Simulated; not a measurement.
## Structure optimisation: beryllium, A15

Theory: DFT, r2SCAN, plane waves (500 eV) with PAW, scalar-relativistic. The PAW files were generated under PBE, with cores re-solved for the functional.

k-point mesh 6×6×6, Fermi-Dirac smearing 0.1 eV, no spin polarisation. Cell and atoms relax.

Starting structure:

```yaml
crystal:
  lattice:
    - [4.0186902025, 0.0, 0.0]
    - [0.0, 4.0186902025, 0.0]
    - [0.0, 0.0, 4.0186902025]
  atoms:
    - { symbol: Be, position: [0.0, 0.0, 0.0] }
    - { symbol: Be, position: [0.5, 0.5, 0.5] }
    - { symbol: Be, position: [0.25, 0.0, 0.5] }
    - { symbol: Be, position: [0.75, 0.0, 0.5] }
    - { symbol: Be, position: [0.5, 0.25, 0.0] }
    - { symbol: Be, position: [0.5, 0.75, 0.0] }
    - { symbol: Be, position: [0.0, 0.5, 0.25] }
    - { symbol: Be, position: [0.0, 0.5, 0.75] }
hamiltonian:
  xc: r2scan
  pseudopotentials:
    kind: paw
    paw:
      Be: "pseudopotentials/Be.paw"
basis:
  ecutwfc: 500
  fft_grid_basis: typed
kpoints:
  mp_grid: { grid: [6, 6, 6], shift: [0, 0, 0] }
magnetization:
  spin_polarized: false
scf:
  occupations: { method: fermi_dirac, width: 0.1 }
relax:
  max_steps: 60
  f_tol: 0.01
  cell: {}
```

What cell does the relaxation end in?

Pm-3n with a = 4.013 Å; 8.08 Å³ per atom against 8.11 at the start (-0.4 %).

How much energy does the relaxation gain?

0.0 meV per atom.

Path of the relaxation (the plane waves are chosen anew near the end, which can shift the energy a little):

| step | E − E(final) (meV/atom) | V (Å³/atom) | P (GPa) | max force (eV/Å) |
| --- | --- | --- | --- | --- |
| 0 | 0.05 | 8.113 | -0.47 | 0.000 |
| 1 | 0.01 | 8.094 | -0.19 | 0.000 |
| 2 | 0.00 | 8.080 | 0.00 | 0.000 |
| 3 | 0.00 | 8.080 | 0.00 | 0.000 |

The r2SCAN relaxation behind this (8 atoms in its input) took 8.4 s of wall time on 2 threads (processor not recorded). The program was a development build.
